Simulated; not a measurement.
Two states of CrSb8O6

```
Sb O Cr
1.0
    -0.00476    4.04067    0.00243
     6.88154   -2.02837   -0.01486
    -1.00275    2.01511  -10.62221
Sb O Cr
8 6 1
Direct
  0.62833 0.79930 0.55431
  0.38292 0.20870 0.44950
  0.63840 0.36075 0.10206
  0.35139 0.64477 0.89894
  0.14437 0.09541 0.79416
  0.85220 0.90680 0.20911
  0.11181 0.56580 0.31848
  0.87458 0.44786 0.68116
  0.19003 0.96676 0.58366
  0.81503 0.02644 0.41149
  0.43542 0.08069 0.19601
  0.56384 0.93468 0.79997
  0.16183 0.30354 0.98517
  0.84502 0.69378 0.01211
  0.65387 0.04062 0.98132
```

Method: PBE; PAW, plane waves to 420 eV, 5×3×2 (shifted by 0, 0.5, 0 steps) mesh, gaussian occupations (width 0.0294 eV), atoms fixed. The cell carries a charge of +1 e on a uniform background.

State A: no moments (no spin polarisation). State B: Cr15 up (collinear spin).

Q: Compare the two self-consistent states.

A: State B is lower by 84.1 meV an atom at zero smearing.

```tsv
state	free energy (meV/atom)	largest moment in a small sphere (μB)	net moment (μB/cell)	gap on mesh (eV)	pressure (GPa)	largest force (eV/Å)
A	83.9	0.00	0.00	metal	n/a	1.74
B	0.0	2.96	4.51	metal	n/a	2.71
```

Origin: a cell with a point defect, so it need not be a known compound. Caveats: semilocal functionals often miss the gap of such magnets; the k mesh is coarse if the cell is a metal; atoms or cell far from equilibrium; charged cell with a uniform background; odd electron count without spin polarisation, so a magnetic state may lie lower.

Time and hardware: of two timed runs behind this (inputs of 15 atoms), the shorter took 44 s of wall time and the longer 2.9 min, on 2 threads (processor not recorded). The program was a development build.
